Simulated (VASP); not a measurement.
# SrHfO3 in VASP: one cell, several levels of theory

Aim: gap, levels, forces and stress of SrHfO3 (cubic perovskite), under -4.0 % strain along x alone at fixed geometry. Runs: PBE, r2SCAN. This is a trial cell built on a prototype, not taken from a measured structure, and it needn't be the compound's ground state.

The runs shown are made with VASP 6.6.1. PAW datasets, plane waves. (Calculated; spin-unpolarised; the phase may be known or hypothetical.)

## 1. The cell

The cell comes from an earlier relaxation with r2SCAN in another program, then strained, with the atoms relaxed again.

It is tetragonal, P4/mmm (No. 123); a = 4.118 Å, c = 3.953 Å in the conventional setting, 13.41 Å³ an atom. Sr has 12 O at 2.85–2.91 Å; Hf has 6 O at 1.98–2.06 Å; O has 2 Hf at 2.06 Å and 4 Sr at 2.85 Å; O has 2 Hf at 1.98 Å and 4 Sr at 2.91 Å.

As a file:

```xyz
5
Lattice="3.9533 0.0000 0.0000 0.0000 4.1181 0.0000 0.0000 0.0000 4.1181" Properties=species:S:1:pos:R:3 pbc="T T T"
Sr    0.0000    0.0000    0.0000
Hf    1.9767    2.0590    2.0590
O     1.9767    2.0590    0.0000
O     1.9767    0.0000    2.0590
O     0.0000    2.0590    2.0590
```

## 2. PBE

INCAR

```
ENCUT = 520.000000
SIGMA = 0.020000
EDIFF = 1.00e-07
GGA = PE
PREC = Accurate
IBRION = -1
ISIF = 2
ISMEAR = -1
NBANDS = 27
NELM = 120
NSW = 0
LASPH = .TRUE.
LCHARG = .FALSE.
LWAVE = .FALSE.
LREAL = .FALSE.
```

KPOINTS

```
KPOINTS created by Atomic Simulation Environment
0
Gamma
6 6 6
0 0 0
```

KPOINTS_OPT

```
special points
4
Reciprocal
0.0000000000 0.0000000000 0.0000000000 1
0.0000000000 0.5000000000 0.0000000000 1
0.5000000000 0.5000000000 0.0000000000 1
0.5000000000 0.5000000000 0.5000000000 1
```

POSCAR

```
Sr Hf O
 1.0000000000000000
     3.9533392135000001    0.0000000000000000    0.0000000000000000
     0.0000000000000000    4.1180616807000003    0.0000000000000000
     0.0000000000000000    0.0000000000000000    4.1180616807000003
 Sr  Hf  O
   1   1   3
Cartesian
  0.0000000000000000  0.0000000000000000  0.0000000000000000
  1.9766696067500005  2.0590308403500006  2.0590308403500006
  1.9766696067500005  2.0590308403500006  0.0000000000000000
  1.9766696067500005  0.0000000000000000  2.0590308403500006
  0.0000000000000000  2.0590308403500006  2.0590308403500006
```

Potentials: the recommended PBE PAW datasets, 38 valence electrons in the neutral cell.

OSZICAR:

```text
N       E                     dE             d eps       ncg     rms          rms(c)
DAV:   1     0.212261045830E+03    0.21226E+03   -0.21494E+04  2160   0.139E+03
DAV:   2    -0.383581349120E+02   -0.25062E+03   -0.24272E+03  2649   0.329E+02
DAV:   3    -0.495592820957E+02   -0.11201E+02   -0.11155E+02  2801   0.649E+01
DAV:   4    -0.498860624921E+02   -0.32678E+00   -0.32646E+00  3421   0.859E+00
DAV:   5    -0.498889729702E+02   -0.29105E-02   -0.29104E-02  2696   0.787E-01    0.722E+01
DAV:   6    -0.431631042804E+02    0.67259E+01   -0.31179E+01  2469   0.312E+01    0.595E+01
DAV:   7    -0.430836975321E+02    0.79407E-01   -0.17052E+00  2731   0.798E+00    0.336E+01
DAV:   8    -0.430737421958E+02    0.99553E-02   -0.16681E-01  2873   0.343E+00    0.636E+00
DAV:   9    -0.430650022021E+02    0.87400E-02   -0.58982E-02  2723   0.150E+00    0.205E+00
DAV:  10    -0.430649657351E+02    0.36467E-04   -0.54825E-03  2999   0.456E-01    0.113E-01
DAV:  11    -0.430649997992E+02   -0.34064E-04   -0.30654E-04  2775   0.115E-01    0.143E-01
DAV:  12    -0.430650334040E+02   -0.33605E-04   -0.89579E-05  2881   0.659E-02    0.215E-02
DAV:  13    -0.430650354700E+02   -0.20660E-05   -0.11039E-05  3180   0.188E-02    0.311E-02
DAV:  14    -0.430650346074E+02    0.86262E-06   -0.21794E-06  2755   0.992E-03    0.161E-02
DAV:  15    -0.430650343135E+02    0.29381E-06   -0.66386E-07  2681   0.513E-03    0.556E-03
DAV:  16    -0.430650343118E+02    0.17189E-08   -0.52197E-08  1811   0.162E-03
   1 F= -.43065034E+02 E0= -.43065034E+02  d E =-.735658E-13
       N       E                     dE             ncg
DAV:   1     0.192448316343E+04   -0.39677E+04      216
DAV:   2     0.972312980585E+03   -0.95217E+03      261
DAV:   3     0.920384941044E+03   -0.51928E+02      317
DAV:   4     0.919392028002E+03   -0.99291E+00      328
DAV:   5     0.919380081722E+03   -0.11946E-01      288
DAV:   6     0.919379982638E+03   -0.99084E-04      320
DAV:   7     0.919379981337E+03   -0.13012E-05      304
DAV:   8     0.919379981303E+03   -0.33901E-07      248
```

The lines after F= are the extra pass for the points of KPOINTS_OPT, at fixed density; their E is not a total energy.

From OUTCAR:

```text
k-points           NKPTS =     40   k-points in BZ     NKDIM =     40   number of bands    NBANDS=     27

   NELECT =      38.0000    total number of electrons

   dimension x,y,z NGX =    30 NGY =   32 NGZ =   32
   dimension x,y,z NGXF=    60 NGYF=   64 NGZF=   64

  energy-cutoff  :      520.00
  volume of cell :       67.04
      direct lattice vectors                 reciprocal lattice vectors
     3.953339214  0.000000000  0.000000000     0.252950720  0.000000000  0.000000000
     0.000000000  4.118061681  0.000000000     0.000000000  0.242832691  0.000000000
     0.000000000  0.000000000  4.118061681     0.000000000  0.000000000  0.242832691

 k-points in reciprocal lattice and weights: KPOINTS created by Atomic Simulation Env
   0.00000000  0.00000000  0.00000000       0.005
   0.16666667  0.00000000  0.00000000       0.009
   0.33333333  0.00000000  0.00000000       0.009
   0.50000000  0.00000000  0.00000000       0.005
   0.00000000  0.16666667  0.00000000       0.019
   0.16666667  0.16666667  0.00000000       0.037
   0.33333333  0.16666667  0.00000000       0.037
   0.50000000  0.16666667  0.00000000       0.019
[... 32 more k-points ...]

 E-fermi :   3.2310

 k-point     1 :       0.0000    0.0000    0.0000
  band No.  band energies     occupation
      1     -30.5708      2.00000
      2     -25.7429      2.00000
      3     -25.6800      2.00000
      4     -25.6800      2.00000
      5     -14.4467      2.00000
      6     -13.7642      2.00000
      7     -13.6027      2.00000
      8     -12.5469      2.00000
      9     -12.5469      2.00000
     10     -12.5086      2.00000
     11       0.5895      2.00000
     12       0.5895      2.00000
     13       0.8928      2.00000
     14       1.5878      2.00000
     15       1.5878      2.00000
     16       1.7155      2.00000
     17       2.3896      2.00000
     18       2.3896      2.00000
     19       2.5601      2.00000
     20       6.3807      0.00000
     21       6.6116      0.00000
     22       6.6116      0.00000
     23       7.5457      0.00000
     24       7.6732      0.00000
     25       7.9224      0.00000
     26      11.3780      0.00000
     27      11.3797      0.00000

 k-point     2 :       0.1667    0.0000    0.0000
  band No.  band energies     occupation
      1     -30.5671      2.00000
      2     -25.8084      2.00000
      3     -25.6777      2.00000
      4     -25.6777      2.00000
      5     -14.3625      2.00000
      6     -13.6609      2.00000
      7     -13.5933      2.00000
      8     -12.5394      2.00000
      9     -12.5394      2.00000
     10     -12.3588      2.00000
     11       0.4368      2.00000
     12       0.5135      2.00000
     13       0.5135      2.00000
     14       1.2785      2.00000
     15       1.2785      2.00000
     16       1.4868      2.00000
     17       1.6491      2.00000
     18       2.3037      2.00000
     19       2.3037      2.00000
     20       6.5238      0.00000
     21       7.3660      0.00000
     22       7.3660      0.00000
     23       8.0401      0.00000
     24       8.2169      0.00000
     25       8.3814      0.00000
     26      11.1124      0.00000
     27      11.5180      0.00000

 k-point     3 :       0.3333    0.0000    0.0000
  band No.  band energies     occupation
      1     -30.5599      2.00000
      2     -25.9342      2.00000
      3     -25.6732      2.00000
      4     -25.6732      2.00000
      5     -14.4764      2.00000
      6     -13.5743      2.00000
      7     -13.0412      2.00000
      8     -12.5245      2.00000
      9     -12.5245      2.00000
     10     -12.1199      2.00000
     11      -0.9689      2.00000
     12       0.3516      2.00000
     13       0.3516      2.00000
     14       0.7105      2.00000
     15       0.7696      2.00000
     16       0.7696      2.00000
     17       1.0896      2.00000
     18       2.2127      2.00000
     19       2.2127      2.00000
     20       6.8724      0.00000
     21       8.9175      0.00000
     22       8.9175      0.00000
     23       8.9956      0.00000
     24       9.2940      0.00000
     25       9.7042      0.00000
     26      10.3677      0.00000
     27      11.5962      0.00000

 k-point     4 :       0.5000    0.0000    0.0000
  band No.  band energies     occupation
      1     -30.5562      2.00000
      2     -25.9948      2.00000
      3     -25.6709      2.00000
      4     -25.6709      2.00000
      5     -14.5623      2.00000
      6     -13.5649      2.00000
      7     -12.6317      2.00000
      8     -12.5170      2.00000
      9     -12.5170      2.00000
     10     -12.0216      2.00000
     11      -1.7890      2.00000
     12       0.2610      2.00000
     13       0.2610      2.00000
     14       0.4465      2.00000
     15       0.5643      2.00000
     16       0.5643      2.00000
     17       0.9131      2.00000
     18       2.1825      2.00000
     19       2.1825      2.00000
     20       7.0994      0.00000
     21       9.5362      0.00000
     22       9.7648      0.00000
     23       9.9413      0.00000
     24       9.9413      0.00000
     25       9.9600      0.00000
     26      11.0051      0.00000
     27      11.3345      0.00000

 k-point     5 :       0.0000    0.1667    0.0000
  band No.  band energies     occupation
      1     -30.5686      2.00000
      2     -25.7416      2.00000
      3     -25.7201      2.00000
      4     -25.6786      2.00000
      5     -14.4816      2.00000
      6     -13.7300      2.00000
      7     -13.4905      2.00000
      8     -12.5427      2.00000
      9     -12.5038      2.00000
     10     -12.4010      2.00000
     11       0.2435      2.00000
     12       0.5467      2.00000
     13       0.8357      2.00000
     14       1.3330      2.00000
     15       1.3981      2.00000
     16       1.4663      2.00000
     17       1.5831      2.00000
     18       2.3143      2.00000
     19       2.4910      2.00000
     20       6.7300      0.00000
     21       7.0323      0.00000
     22       7.2440      0.00000
     23       7.9536      0.00000
     24       8.2085      0.00000
     25       8.3406      0.00000
     26      11.0732      0.00000
     27      11.4999      0.00000

 k-point     6 :       0.1667    0.1667    0.0000
  band No.  band energies     occupation
      1     -30.5648      2.00000
      2     -25.8075      2.00000
      3     -25.7182      2.00000
      4     -25.6764      2.00000
      5     -14.3316      2.00000
      6     -13.6498      2.00000
      7     -13.5116      2.00000
      8     -12.5344      2.00000
      9     -12.4535      2.00000
     10     -12.3210      2.00000
     11      -0.0044      2.00000
     12       0.4610      2.00000
     13       0.5280      2.00000
     14       0.7906      2.00000
     15       1.0826      2.00000
     16       1.4857      2.00000
     17       1.6376      2.00000
     18       1.8932      2.00000
     19       2.1901      2.00000
     20       7.1553      0.00000
     21       7.4728      0.00000
     22       7.6317      0.00000
     23       8.4380      0.00000
     24       8.6651      0.00000
     25       8.8365      0.00000
     26      10.9849      0.00000
     27      11.5949      0.00000

 k-point     7 :       0.3333    0.1667    0.0000
  band No.  band energies     occupation
      1     -30.5572      2.00000
      2     -25.9341      2.00000
      3     -25.7145      2.00000
      4     -25.6719      2.00000
      5     -14.3366      2.00000
      6     -13.4969      2.00000
      7     -13.1619      2.00000
      8     -12.5177      2.00000
      9     -12.3863      2.00000
     10     -12.1369      2.00000
     11      -0.9897      2.00000
     12      -0.4073      2.00000
     13       0.2728      2.00000
     14       0.4191      2.00000
     15       0.6437      2.00000
     16       0.9829      2.00000
     17       1.5538      2.00000
     18       1.7512      2.00000
     19       2.0647      2.00000
     20       7.4678      0.00000
     21       8.7351      0.00000
     22       8.9764      0.00000
     23       9.4042      0.00000
     24       9.7617      0.00000
     25       9.9314      0.00000
     26      10.5441      0.00000
     27      11.6325      0.00000

[... the tables of k-points 8 to 40 left out ...]

  Total        8.6456745      2.4899641      2.4899641      0.0000000      0.0000000      0.0000000
  in kB      206.6139736     59.5050589     59.5050589      0.0000000      0.0000000      0.0000000
  external PRESSURE =     108.5413638 kB  Pullay stress =       0.0000000 kB

 POSITION                                       TOTAL-FORCE (eV/Angst)
 -----------------------------------------------------------------------------------
      0.00000      0.00000      0.00000         0.000000      0.000000      0.000000
      1.97667      2.05903      2.05903         0.000000      0.000000      0.000000
      1.97667      2.05903      0.00000         0.000000      0.000000      0.000000
      1.97667      0.00000      2.05903         0.000000      0.000000      0.000000
      0.00000      2.05903      2.05903         0.000000      0.000000      0.000000
 -----------------------------------------------------------------------------------
    total drift:                                0.000000      0.000000     -0.000000

  FREE ENERGIE OF THE ION-ELECTRON SYSTEM (eV)
  ---------------------------------------------------
  free  energy   TOTEN  =       -43.0650343118 eV

  energy  without entropy=      -43.0650343118  energy(sigma->0) =      -43.06503431
```

The levels at the points of KPOINTS_OPT are read from vasprun.xml.

Levels at the named points, in eV from the top of band v (v: the last filled band by count, c: the next):

| point | v−1 | v | c | c+1 |
| --- | --- | --- | --- | --- |
| Γ | -0.32 | -0.15 | 3.68 | 3.91 |
| X | -0.50 | -0.32 | 4.48 | 6.48 |
| M | -0.94 | -0.08 | 6.58 | 6.87 |
| R | 0.00 | 0.00 | 6.19 | 6.36 |

Gap with PBE: 3.68 eV, valence top at R, conduction bottom at Γ. Least direct gap: 3.82 eV. Pressure: 10.85 GPa; the forces vanish within 0.01 eV/Å.

[end of part 1 of 2]
